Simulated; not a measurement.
Method: DFT PBE, scalar-relativistic, plane waves, PAW. All cells share a 420 eV cutoff and Γ-centred k meshes spaced about 0.3 Å⁻¹ or finer (0.25 for metals, 2π included). No spin polarisation in the final relaxations.

These are static total energies at zero pressure. All come from trial cells, and lower structures may exist.

Problem. These unrelaxed guesses for SrLu4Ir3 are each relaxed within their symmetry. Order them by the energy at which they end, lowest first.
A.

```cif
data_structure
_symmetry_space_group_name_H-M 'P4/mmm'
_symmetry_Int_Tables_number 123
_cell_length_a 3.9799
_cell_length_b 3.9799
_cell_length_c 9.6259
_cell_angle_alpha 90.000
_cell_angle_beta 90.000
_cell_angle_gamma 90.000
_cell_volume 152.47
loop_
_atom_site_label
_atom_site_type_symbol
_atom_site_symmetry_multiplicity
_atom_site_Wyckoff_symbol
_atom_site_fract_x
_atom_site_fract_y
_atom_site_fract_z
_atom_site_occupancy
Sr1 Sr 1 d 0.50000 0.50000 0.50000 1
Lu1 Lu 4 i 0.00000 0.50000 0.16146 1
Ir1 Ir 1 c 0.50000 0.50000 0.00000 1
Ir2 Ir 2 g 0.00000 0.00000 0.30109 1
```

B.

```cif
data_structure
_symmetry_space_group_name_H-M 'P4mm'
_symmetry_Int_Tables_number 99
_cell_length_a 3.5559
_cell_length_b 3.5559
_cell_length_c 12.7916
_cell_angle_alpha 90.000
_cell_angle_beta 90.000
_cell_angle_gamma 90.000
_cell_volume 161.75
loop_
_atom_site_label
_atom_site_type_symbol
_atom_site_symmetry_multiplicity
_atom_site_Wyckoff_symbol
_atom_site_fract_x
_atom_site_fract_y
_atom_site_fract_z
_atom_site_occupancy
Sr1 Sr 1 a 0.00000 0.00000 0.12705 1
Lu1 Lu 2 c 0.50000 0.00000 0.00512 1
Lu2 Lu 2 c 0.50000 0.00000 0.49966 1
Ir1 Ir 1 a 0.00000 0.00000 0.64284 1
Ir2 Ir 1 b 0.50000 0.50000 0.35649 1
Ir3 Ir 1 b 0.50000 0.50000 0.86405 1
```

C.

```cif
data_structure
_symmetry_space_group_name_H-M 'P4/mmm'
_symmetry_Int_Tables_number 123
_cell_length_a 3.4627
_cell_length_b 3.4627
_cell_length_c 13.8777
_cell_angle_alpha 90.000
_cell_angle_beta 90.000
_cell_angle_gamma 90.000
_cell_volume 166.40
loop_
_atom_site_label
_atom_site_type_symbol
_atom_site_symmetry_multiplicity
_atom_site_Wyckoff_symbol
_atom_site_fract_x
_atom_site_fract_y
_atom_site_fract_z
_atom_site_occupancy
Sr1 Sr 1 c 0.50000 0.50000 0.00000 1
Lu1 Lu 2 g 0.00000 0.00000 0.87836 1
Lu2 Lu 2 g 0.00000 0.00000 0.37492 1
Ir1 Ir 2 h 0.50000 0.50000 0.24916 1
Ir2 Ir 1 d 0.50000 0.50000 0.50000 1
```

Solution. A (ends in P4/mmm, 0 meV/atom), C (ends in P4/mmm, 36 meV/atom), B (ends in P4mm, 122 meV/atom).

Spin–orbit coupling, which can matter for Ir, is left out. A magnetic state wasn't ruled out in cells without spin, among them P4/mmm at 23.8 Å³/atom. Cells relaxed within their symmetry can be saddle points. Some structure types and database cells were kept out of the candidates from the start, so a known form may be missing.

Cost: 6 of the runs behind this (inputs of 8 atoms; 1 unconverged or failed) lasted 7.5 to 27 min of wall time each (median 11 min), on one thread of Intel Xeon at 2.5 GHz (Skylake/Cascade Lake). Launch command: `dft run input.yaml --threads 1 --pin off --max-ram 2560MiB --backend cpu --events-out ev --progress --plain --runs-dir out`. The hosts were shared, so the times are rough. The program was a development build.
